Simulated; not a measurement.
## Structure relaxation of AgPt3

Method: DFT PBE, scalar-relativistic, plane waves, PAW. Cutoff 420 eV, Γ-centred k mesh, Gaussian smearing, no spin polarisation in the final step.

The start puts AgPt3 on the A15 structure type (Pm-3n, No. 223), with Ag in place of Si, Pt in place of Cr, at a guessed volume.

```
Ag Pt
1.0
     4.94471    0.00000    0.00000
     0.00000    4.94471    0.00000
     0.00000    0.00000    4.94471
Ag Pt
2 6
Direct
  0.00000 0.00000 0.00000
  0.50000 0.50000 0.50000
  0.00000 0.50000 0.25000
  0.00000 0.50000 0.75000
  0.25000 0.00000 0.50000
  0.75000 0.00000 0.50000
  0.50000 0.75000 0.00000
  0.50000 0.25000 0.00000
```

Steps on the 4×4×4 mesh (8 atoms). 5 of 5 steps are shown, and the free energy counts from the last. Trial steps that were taken back and renewals of the plane-wave basis can be among the rows.

```
step  ΔF (meV/atom) V (Å³/atom) P (GPa)
   1          102.0        15.11    23.30
   2           18.7        17.43    -7.17
   3            1.4        16.82    -1.60
   4            0.5        16.66     0.17
   5            0.0        16.66     0.14
```

A final relaxation ran on a 8×8×8 mesh. The relaxed crystal, Pm-3n (No. 223):

```
Ag Pt
1.0
     5.10579    0.00000    0.00000
     0.00000    5.10579    0.00000
     0.00000    0.00000    5.10579
Ag Pt
2 6
Cartesian
  0.0000 0.0000 0.0000
  2.5529 2.5529 2.5529
  0.0000 2.5529 1.2764
  0.0000 2.5529 3.8293
  1.2764 0.0000 2.5529
  3.8293 0.0000 2.5529
  2.5529 3.8293 0.0000
  2.5529 1.2764 0.0000
```

```yaml
Volume_per_atom: 16.64 Å³
Density: 17.29 g/cm³
Energy_over_the_elements: 0.32 eV/atom
Gap_on_the_8×8×8_mesh: 0 eV (a metal)
```

The zero of energy is the elements' standard structures at the same level; no fitted shifts are applied.

The final run used a 8×8×8 mesh on its 8-atom cell and 0.10 eV smearing. The k mesh leaves about 4 meV/atom of noise in metals. Spin–orbit coupling is left out.

A structure relaxed within its symmetry needn't be a true minimum.

Cost: 3 runs of about 2 core-minutes in all, on Intel Xeon Platinum 8375C (Ice Lake) (shared hosts).